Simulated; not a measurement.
**Notes on YGe₂Rh₂**

```yaml
crystal:
  lattice:
    - [0.02823, 4.27041, 0.02729]
    - [4.10506, 0.02823, -0.00091]
    - [2.06777, 2.11537, -5.27555]
  atoms:
    - { symbol: Y, position: [0.95241, 0.04460, 0.96596] }
    - { symbol: Ge, position: [0.38909, 0.34097, 0.24190] }
    - { symbol: Ge, position: [0.62266, 0.65084, 0.77858] }
    - { symbol: Rh, position: [0.69220, 0.29145, 0.47057] }
    - { symbol: Rh, position: [0.29094, 0.71252, 0.53364] }
```

Single point with PBE, no spin polarisation. Cutoff 420 eV, PAW datasets, 5×5×4 Γ-centred k mesh, fermi-dirac filling (width 0.0462 eV).

(1) Describe some of the short contacts.

(2) What is the formation energy?

(3) Is the cell too large or too small?

(4) Is there a gap?

(5) Which atom feels the largest force, and which way?

Origin: a strained cell with displaced atoms, so it need not be a known compound. Caveats: the k mesh is coarse if the cell is a metal; atoms or cell far from equilibrium.

Answers

(1) Ge–Rh at 2.16 Å: least valence density 0.81 e/Å³ and ELF 0.41 there. Rh–Rh at 2.45 Å: least valence density 0.58 e/Å³ and ELF 0.30 there. Ge–Ge at 2.47 Å: least valence density 0.44 e/Å³ and ELF 0.60 there. Both are smooth PAW fields, read partly inside the augmentation spheres.

(2) -0.45 eV an atom against the elements' usual phases (free molecules for gases, crystals otherwise, with no correction for O₂ or N₂), so it is bound against them; other compounds may still compete. Relaxing would lower it.

(3) The pressure is 5.6 GPa (compression positive), so with the atoms held at these fractions the cell would first expand; the forces are large, so a full relaxation may end otherwise. The principal stresses -6.6, 6.0, 17.3 GPa differ, so its shape would change too.

(4) It is a metal, with about 3.6 states/eV a cell as the mean within 0.25 eV of the Fermi level, mostly Rh d (52 %), Y d (20 %) and Ge p (20 %).

(5) The largest is on Rh4: 6.51 eV/Å, components (-1.41, 6.09, -1.83). It makes 154° with the line to a nearest neighbour, Ge2 at 2.16 Å, pointing away from it.

The run behind this (5 atoms in its input) needed 11 s (wall time) on one thread (processor not recorded). The program was a development build.
